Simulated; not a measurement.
## ZrCu: reading a single point

```xyz
2
Lattice="3.2863 0.0000 0.0000 0.0000 3.2863 0.0000 0.0000 0.0000 3.2863" Properties=species:S:1:pos:R:3 pbc="T T T"
Cu    0.0000    0.0000    0.0000
Zr    1.6431    1.6431    1.6431
```

Level: PBE, no spin polarisation; 420 eV; 10×10×10 Γ-centred mesh; fermi-dirac occupations (width 0.0119 eV); the program, fixed geometry.

Problem. What is the formation energy?

Solution. -0.12 eV an atom against the elements' usual phases (free molecules for gases, crystals otherwise, with no correction for O₂ or N₂), so it is bound against them; other compounds may still compete. Relaxing would lower it.

Problem. Metal or insulator?

Solution. It is a metal, with about 2.9 states/eV a cell as the mean within 0.25 eV of the Fermi level, mostly Zr d (79 %).

Problem. What do density and ELF say about some of the short contacts?

Solution. Cu–Zr at 2.85 Å: least valence density 0.21 e/Å³ and ELF 0.21 there. Cu–Cu at 3.29 Å: least valence density 0.16 e/Å³ and ELF 0.40 there. Zr–Zr at 3.29 Å: least valence density 0.16 e/Å³ and ELF 0.24 there. Both are smooth PAW fields, read partly inside the augmentation spheres.

Problem. Is the cell too large or too small?

Solution. The pressure is -1.7 GPa (compression positive), so with the atoms held at these fractions the cell would first shrink.

Problem. Give the Bader charges.

Solution. Bader charges in e: Zr +1.09, Cu -1.09. In the mean Zr gives up most and Cu takes most.

Origin: a known structure type with other elements, at an estimated volume, so it need not be a known compound. Caveats: many states at the Fermi level without spin polarisation, so a magnetic state may lie lower.

The run behind this (2 atoms in its input) took 9.7 s on one thread (processor not recorded). The program was a development build.
